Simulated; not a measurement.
This Al₂In₃N₅ structure is the end of a relaxation. The cell was found from a structure generator's guess, not taken from experiment.

Level of theory: DFT PBE, scalar-relativistic, plane waves, PAW. Cutoff 420 eV, Γ-centred mesh, Gaussian smearing, no spin polarisation.

```yaml
crystal:
  lattice:
    - [1.57423, 0.90888, 13.02182]
    - [-1.57423, 0.90888, 13.02182]
    - [0.00000, -1.81776, 13.02182]
  atoms:
    - { symbol: Al, position: [0.80361, 0.80361, 0.80361] }
    - { symbol: Al, position: [0.19639, 0.19639, 0.19639] }
    - { symbol: In, position: [0.40492, 0.40492, 0.40492] }
    - { symbol: In, position: [0.59508, 0.59508, 0.59508] }
    - { symbol: In, position: [0.00000, 0.00000, 0.00000] }
    - { symbol: N, position: [0.10878, 0.10878, 0.10878] }
    - { symbol: N, position: [0.50000, 0.50000, 0.50000] }
    - { symbol: N, position: [0.89122, 0.89122, 0.89122] }
    - { symbol: N, position: [0.29751, 0.29751, 0.29751] }
    - { symbol: N, position: [0.70249, 0.70249, 0.70249] }
```

The zero of energy is the elements' standard structures at the same level (N₂ as a molecule); no fitted shifts are applied.

Question: Find its symmetry and describe it.

Answer: R-3m (No. 166), with Al and In ordered on rock salt sites. Conventional cell: a = 3.148 Å, c = 39.065 Å. Al has 6 N at 2.12–2.16 Å; around In on a site of symmetry 3m lie 6 N at 2.29–2.33 Å; In on a site of symmetry -3m has 6 N at 2.29 Å; N on a site of symmetry 3m has 3 Al at 2.12 Å and 3 In at 2.33 Å; 2 more sites not described.

Question: What is its formation energy per atom?

Answer: −0.127 eV/atom. It lies below the elements, which doesn't yet make it stable against other compounds or structures.

Question: Is it a metal?

Answer: No, the gap on the 12×12×12 mesh is 0.98 eV.

The last run used a 12×12×12 mesh for its 10-atom cell and Gaussian smearing of 0.02 eV. Kohn–Sham gaps at this level usually fall short of measured ones. A structure relaxed within its symmetry needn't be a true minimum.

Wall times with 10 atoms in the input, where recorded: PBE single point (2 runs), 4.6 to 20 s each; PBE cell relaxation (2 runs), 38 to 83 s each. They ran on 4 threads of Arm Neoverse V1. Launch command: `dft run input.yaml --threads 4 --pin off --max-ram 8192MiB --backend cpu --events-out ev --progress --plain --runs-dir out`. Each time covers all that its run computed. The hosts were shared with other jobs. The program was a development build.
